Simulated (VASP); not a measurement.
# Which native defect does AlFe form most easily?

Which native defect is cheapest in AlFe, and how does that change with the growth condition? The start is a cell from a database of measured crystal structures.

Calculated with VASP 6.6.1; PBEsol, spin-polarised from a ferromagnetic start (one magnetic atom a cell); plane waves and PAW (Fe, Al), in the first sound run; inputs show where later runs differ.

Report form: the programs' logs are mostly left out.

### Step 1. The host crystal

Symmetry: Pm-3m, No. 221, cubic system. Conventional cell: a = 2.910 Å, b = 2.910 Å, c = 2.910 Å, α = 90.00°, β = 90.00°, γ = 90.00°. Nearest to Fe lie 8 Al at 2.52 Å. Nearest to Al lie 8 Fe at 2.52 Å. Farther neighbours are not listed.

Coordinates:

```
Fe Al
1.0
     2.91000    0.00000    0.00000
     0.00000    2.91000    0.00000
     0.00000    0.00000    2.91000
Fe Al
1 1
Direct
  0.50000 0.50000 0.50000
  0.00000 0.00000 0.00000
```

### Step 2. Relaxing the host crystal

The later steps need the crystal at this functional's own lattice; a raised cutoff keeps the stress reliable while the cell changes.

File INCAR:

```
SYSTEM = AlFe
PREC = Accurate
ENCUT = 350
EDIFF = 1E-06
NELM = 120
ISMEAR = 1
SIGMA = 0.15
LREAL = .FALSE.
ALGO = Normal
GGA = PS
NBANDS = 14
ISPIN = 2
MAGMOM = 3 0
LASPH = .TRUE.
LMAXMIX = 4
LORBIT = 11
LWAVE = .FALSE.
LCHARG = .FALSE.
KPAR = 8
IBRION = 2
NSW = 40
ISIF = 3
EDIFFG = -0.02
POTIM = 0.4
```

File POSCAR:

```
AlFe
1.0
    2.9100000000      0.0000000000      0.0000000000
    0.0000000000      2.9100000000      0.0000000000
    0.0000000000      0.0000000000      2.9100000000
Fe Al
1 1
Direct
    0.5000000000      0.5000000000      0.5000000000
    0.0000000000      0.0000000000      0.0000000000
```

File KPOINTS:

```
Automatic mesh
0
Gamma
11 11 11
0 0 0
```

Potentials, in the order of the species: Fe and Al (PBE family, release 64).

The run is started by

```sh
> mpirun -np 8 vasp_std
```

The job ended after 9.8 s (8 MPI ranks of Intel Xeon 6975P-C (Granite Rapids), shared host; peak memory 1.1 GiB).

The cell holds one magnetic atom, so no antiferromagnetic order fits into it. The PAW data sets were made with PBE, which is usual practice but a small mismatch for other functionals. The run keeps the 48 symmetry operations of its start, so it cannot find a distortion of lower symmetry.

Relaxation path:

```
step  energy less that of the first step (eV)  largest force (eV/Å)  pressure (GPa)  volume (Å³)
   1                                   0.0000                0.0000          -11.26        24.64
   2                                  -0.0447                0.0000            7.02        22.25
   3                                  -0.0609                0.0000            0.00        23.02
```

```csv
"conventional cell, symmetrised",before,after,change
a (Å),2.910,2.845,-2.2 %
b (Å),2.910,2.845,-2.2 %
c (Å),2.910,2.845,-2.2 %
volume (Å³/atom),12.32,11.51,-6.6 %
```

The relaxed structure:

```cif
data_structure
_symmetry_space_group_name_H-M 'P 1'
_symmetry_Int_Tables_number 1
_cell_length_a 2.8446
_cell_length_b 2.8446
_cell_length_c 2.8446
_cell_angle_alpha 90.000
_cell_angle_beta 90.000
_cell_angle_gamma 90.000
_cell_volume 23.02
loop_
_atom_site_label
_atom_site_type_symbol
_atom_site_fract_x
_atom_site_fract_y
_atom_site_fract_z
_atom_site_occupancy
Fe1 Fe 0.50000 0.50000 0.50000 1
Al2 Al 0.00000 0.00000 0.00000 1
```

Numbers from this step:

| Property | Result |
| --- | --- |
| electronic cycles | 31 |
| electrons | 11 |
| free energy (TOTEN) | -13.74 eV |
| energy at zero smearing | -13.74 eV |
| Fermi energy | 8.209 eV |
| moment of the cell, from the last line of the log | 0.6975 μB |
| labelled metallic, from the levels on this mesh | yes |

Spin moment in the PAW sphere by atom:

```
atom  spin moment in the PAW sphere (μB)
 Fe1                               0.726
 Al2                              -0.022
```

The run ended after 3 ionic steps, 0.061 eV below its first step, once forces and stress met EDIFFG = -0.02.

### Step 3. Relax the host again, on a new basis

The volume changed by more than 5 %, so the plane waves of the start no longer fit; a second relaxation removes that error.

Edit INCAR of step 2 so:

```diff
@@ -20,3 +20,3 @@
 IBRION = 2
-NSW = 40
+NSW = 30
 ISIF = 3
```

File POSCAR:

```
AlFe
1.0
    2.8445801374      0.0000000000      0.0000000000
    0.0000000000      2.8445801374      0.0000000000
    0.0000000000      0.0000000000      2.8445801374
Fe Al
1 1
Direct
    0.5000000000      0.5000000000      0.5000000000
    0.0000000000      0.0000000000      0.0000000000
```

File KPOINTS:

```
Automatic mesh
0
Gamma
12 12 12
0 0 0
```

The run is started by

```sh
> mpirun -np 8 vasp_std
```

Run time: 5 s. Hardware: 8 MPI ranks; peak memory 1 GiB.

Little changed from the start: no atom moved by 0.005 Å and no cell edge by 0.1 %.

This step gave:

- electronic cycles: 15
- free energy (TOTEN): -13.73 eV
- Fermi energy: 8.208 eV
- moment of the cell, from the last line of the log: 0.6743 μB

The start already met the threshold, so nothing moved.

### Step 4. The supercell without the defect

This step: PBEsol, spin-polarised from a ferromagnetic start; plane waves and PAW (Fe, Al) (VASP 6.6.1).

System of this step: AlFe. The cell holds 54 atoms: 27 Fe and 27 Al. Cell: a = 8.534 Å, b = 8.534 Å, c = 8.534 Å, α = 90.0°, β = 90.0°, γ = 90.0°. It derives from AlFe.

The same cell, mesh and cutoff without the defect give the energy to subtract and, in a gapped host, the band edges to count from, so that most errors cancel.

File INCAR:

```
SYSTEM = AlFe
PREC = Normal
ENCUT = 300
EDIFF = 1E-05
NELM = 120
ISMEAR = 1
SIGMA = 0.2
LREAL = Auto
ALGO = Fast
GGA = PS
NBANDS = 239
ISPIN = 2
MAGMOM = 3 3 3 3 3 3 3 3 3 3 3 3 3 3 3 3 3 3 3 3 3 3 3 3 3 3 3 0 0 0 0 0 0 0 0 0 0 0 0 0 0 0 0 0 0 0 0 0 0 0 0 0 0 0
LASPH = .TRUE.
LMAXMIX = 4
LORBIT = 11
LWAVE = .FALSE.
LCHARG = .FALSE.
KPAR = 4
NCORE = 2
```

File POSCAR:

```
AlFe
1.0
    8.5337404122      0.0000000000      0.0000000000
    0.0000000000      8.5337404122      0.0000000000
    0.0000000000      0.0000000000      8.5337404122
Fe Al
27 27
Direct
    0.1666666667      0.1666666667      0.1666666667
    0.1666666667      0.1666666667      0.5000000000
    0.1666666667      0.1666666667      0.8333333333
    0.1666666667      0.5000000000      0.1666666667
    0.1666666667      0.5000000000      0.5000000000
    0.1666666667      0.5000000000      0.8333333333
    0.1666666667      0.8333333333      0.1666666667
    0.1666666667      0.8333333333      0.5000000000
    0.1666666667      0.8333333333      0.8333333333
    0.5000000000      0.1666666667      0.1666666667
    0.5000000000      0.1666666667      0.5000000000
    0.5000000000      0.1666666667      0.8333333333
    0.5000000000      0.5000000000      0.1666666667
    0.5000000000      0.5000000000      0.5000000000
    0.5000000000      0.5000000000      0.8333333333
    0.5000000000      0.8333333333      0.1666666667
    0.5000000000      0.8333333333      0.5000000000
    0.5000000000      0.8333333333      0.8333333333
    0.8333333333      0.1666666667      0.1666666667
    0.8333333333      0.1666666667      0.5000000000
    0.8333333333      0.1666666667      0.8333333333
    0.8333333333      0.5000000000      0.1666666667
    0.8333333333      0.5000000000      0.5000000000
    0.8333333333      0.5000000000      0.8333333333
    0.8333333333      0.8333333333      0.1666666667
    0.8333333333      0.8333333333      0.5000000000
    0.8333333333      0.8333333333      0.8333333333
    0.0000000000      0.0000000000      0.0000000000
    0.0000000000      0.0000000000      0.3333333333
    0.0000000000      0.0000000000      0.6666666667
    0.0000000000      0.3333333333      0.0000000000
    0.0000000000      0.3333333333      0.3333333333
    0.0000000000      0.3333333333      0.6666666667
    0.0000000000      0.6666666667      0.0000000000
    0.0000000000      0.6666666667      0.3333333333
    0.0000000000      0.6666666667      0.6666666667
    0.3333333333      0.0000000000      0.0000000000
    0.3333333333      0.0000000000      0.3333333333
    0.3333333333      0.0000000000      0.6666666667
    0.3333333333      0.3333333333      0.0000000000
    0.3333333333      0.3333333333      0.3333333333
    0.3333333333      0.3333333333      0.6666666667
    0.3333333333      0.6666666667      0.0000000000
    0.3333333333      0.6666666667      0.3333333333
    0.3333333333      0.6666666667      0.6666666667
    0.6666666667      0.0000000000      0.0000000000
    0.6666666667      0.0000000000      0.3333333333
    0.6666666667      0.0000000000      0.6666666667
    0.6666666667      0.3333333333      0.0000000000
    0.6666666667      0.3333333333      0.3333333333
    0.6666666667      0.3333333333      0.6666666667
    0.6666666667      0.6666666667      0.0000000000
    0.6666666667      0.6666666667      0.3333333333
    0.6666666667      0.6666666667      0.6666666667
```

File KPOINTS:

```
Automatic mesh
0
Monkhorst-Pack
3 3 3
0 0 0
```

The run is started by

```sh
> mpirun -np 8 vasp_std
```

Run time: 56 s. Hardware: 8 MPI ranks; peak memory 2.7 GiB.

The magnetic state follows from one typed start and may not be the lowest. The k-mesh is coarse for a metal.

Numbers from this step:

```
electronic cycles                                 : 17
electrons                                         : 297
free energy (TOTEN)                               : -370.8579 eV
energy at zero smearing                           : -370.8908 eV
Fermi energy                                      : 8.185 eV
moment of the cell, from the last line of the log : 16.17 μB
```

Spin moment in the PAW sphere by element, in μB:

| element | atoms | mean | spread (r.m.s.) | least | largest |
| --- | --- | --- | --- | --- | --- |
| Fe | 27 | 0.637 | 0.000 | 0.637 | 0.637 |
| Al | 27 | -0.020 | 0.000 | -0.020 | -0.020 |

The atoms farthest from the mean of their element:

```csv
atom,"x, y, z (Å)",spin moment in the PAW sphere (μB)
Fe1,"1.42, 1.42, 1.42",0.637
Fe2,"1.42, 1.42, 4.27",0.637
Fe3,"1.42, 1.42, 7.11",0.637
Fe4,"1.42, 4.27, 1.42",0.637
Fe5,"1.42, 4.27, 4.27",0.637
Fe6,"1.42, 4.27, 7.11",0.637
Fe7,"1.42, 7.11, 1.42",0.637
Fe8,"1.42, 7.11, 4.27",0.637
```

The host is treated as a metal, as its relaxation found a gap under 0.3 eV or none, and only the neutral defect is run.

### Step 5. Reference Al

This step: PBEsol; plane waves and PAW (Al) (VASP 6.6.1).

System of this step: Al. The structure is cubic, space group Fm-3m (No. 225). Conventional cell: a = 4.050 Å, b = 4.050 Å, c = 4.050 Å, α = 90.00°, β = 90.00°, γ = 90.00°. Al has 12 Al at 2.86 Å nearest.

The reference for Al is its crystal, relaxed at the cutoff of the large cell.

File INCAR:

```
SYSTEM = Al
PREC = Normal
ENCUT = 300
EDIFF = 1E-05
NELM = 120
ISMEAR = 1
SIGMA = 0.1
LREAL = Auto
ALGO = Fast
GGA = PS
NBANDS = 7
LORBIT = 11
LWAVE = .FALSE.
LCHARG = .FALSE.
KPAR = 8
LASPH = .TRUE.
IBRION = 2
NSW = 25
ISIF = 3
EDIFFG = -0.02
POTIM = 0.4
```

File POSCAR:

```
Al
1.0
    0.0000000000      2.0250000000      2.0250000000
    2.0250000000      0.0000000000      2.0250000000
    2.0250000000      2.0250000000      0.0000000000
Al
1
Direct
    0.0000000000      0.0000000000      0.0000000000
```

File KPOINTS:

```
Automatic mesh
0
Gamma
11 11 11
0 0 0
```

The projector-augmented-wave data sets are Al (PBE family, release 64).

The run is started by

```sh
> mpirun -np 8 vasp_std
```

Run time: 1.4 s. Hardware: 8 MPI ranks; peak memory 0.67 GiB; 4.9 s of CPU time.

This run has no spin polarisation. Its electron count is odd, so without a moment it is a metal by construction.

The steps of the relaxation:

| step | energy less that of the first step (eV) | largest force (eV/Å) | pressure (GPa) | volume (Å³) |
| --- | --- | --- | --- | --- |
| 1 | 0.0000 | 0.0000 | -2.23 | 16.61 |
| 2 | -0.0031 | 0.0000 | 0.07 | 16.17 |

| conventional cell, symmetrised | before | after | change |
| --- | --- | --- | --- |
| a (Å) | 4.050 | 4.014 | -0.9 % |
| b (Å) | 4.050 | 4.014 | -0.9 % |
| c (Å) | 4.050 | 4.014 | -0.9 % |
| volume (Å³/atom) | 16.61 | 16.17 | -2.7 % |

Final coordinates:

```
Al
1.0
     0.00000    2.00694    2.00694
     2.00694    0.00000    2.00694
     2.00694    2.00694    0.00000
Al
1
Cartesian
  0.0000 0.0000 0.0000
```

This step gave:

- electronic cycles: 13
- electrons: 3
- free energy (TOTEN): -4.097 eV
- energy at zero smearing: -4.096 eV
- Fermi energy: 8.173 eV

The run ended after 2 ionic steps, 0.003 eV below its first step, once forces and stress met EDIFFG = -0.02.

Energy at zero smearing: -4.09621 eV.

### Step 6. Reference Fe

This step: PBEsol, spin-polarised from a ferromagnetic start (one magnetic atom a cell); plane waves and PAW (Fe) (VASP 6.6.1).

System of this step: Fe. It takes space group Im-3m (No. 229, cubic). Conventional cell: a = 2.870 Å, b = 2.870 Å, c = 2.870 Å, α = 90.00°, β = 90.00°, γ = 90.00°. Nearest to Fe lie 8 Fe at 2.49 Å.

The reference for Fe is its crystal, relaxed at the cutoff of the large cell.

Edit INCAR of step 5 so:

```diff
@@ -1,2 +1,2 @@
-SYSTEM = Al
+SYSTEM = Fe
 PREC = Normal
@@ -10,3 +10,7 @@
 GGA = PS
-NBANDS = 7
+NBANDS = 12
+ISPIN = 2
+MAGMOM = 2.5
+LASPH = .TRUE.
+LMAXMIX = 4
 LORBIT = 11
@@ -15,3 +19,2 @@
 KPAR = 8
-LASPH = .TRUE.
 IBRION = 2
```

File POSCAR:

```
Fe
1.0
   -1.4350000000      1.4350000000      1.4350000000
    1.4350000000     -1.4350000000      1.4350000000
    1.4350000000      1.4350000000     -1.4350000000
Fe
1
Direct
    0.0000000000      0.0000000000      0.0000000000
```

File KPOINTS:

```
Automatic mesh
0
Gamma
13 13 13
0 0 0
```

Potentials, in the order of the species: Fe (PBE family, release 64).

The run is started by

```sh
> mpirun -np 8 vasp_std
```

Wall time 7 s (8 MPI ranks); peak memory 0.75 GiB; 44 s of CPU time.

After so large a change of volume the plane waves of the start cell no longer fit, so the final stress carries a basis-set error.

Step by step:

```
step  energy less that of the first step (eV)  largest force (eV/Å)  pressure (GPa)  volume (Å³)
   1                                   0.0000                0.0000          -16.53        11.82
   2                                  -0.0376                0.0000           13.44        10.23
   3                                  -0.0592                0.0000            0.24        10.78
```

| conventional cell, symmetrised | before | after | change |
| --- | --- | --- | --- |
| a (Å) | 2.870 | 2.783 | -3.0 % |
| b (Å) | 2.870 | 2.783 | -3.0 % |
| c (Å) | 2.870 | 2.783 | -3.0 % |
| volume (Å³/atom) | 11.82 | 10.78 | -8.8 % |

Final coordinates:

```xyz
1
Lattice="-1.3915 1.3915 1.3915 1.3915 -1.3915 1.3915 1.3915 1.3915 -1.3915" Properties=species:S:1:pos:R:3 pbc="T T T"
Fe    0.0000    0.0000    0.0000
```

This step gave:

* electronic cycles: 27
* electrons: 8
* free energy (TOTEN): -8.928 eV
* energy at zero smearing: -8.927 eV
* Fermi energy: 6.296 eV
* moment of the cell, from the last line of the log: 2.068 μB

Spin moment in the PAW sphere by atom:

```
atom  spin moment in the PAW sphere (μB)
 Fe1                                2.05
```

The run ended after 3 ionic steps, 0.059 eV below its first step, once forces and stress met EDIFFG = -0.02.

Energy at zero smearing: -8.92737 eV.

(Continued in part 2 of 3.)

[Lines on the potential files, build, host, timing and source positions are cut from VASP's logs without a mark.]

[Logs are printed without paths, hosts, clocks, repeated set-up lines and the standing remarks that a program may print on its own settings, such as how far it seeks lower states.]

[Hosts, paths, dates, database ids (printed as entryN), source tags and the programs' standing remarks are cut or masked in the printed files.]

[In band tables of VASP the shares of atoms and orbitals are scaled to a sum of 1 inside the atoms' spheres.]

[Runs that stopped without an error message from VASP are left out.]
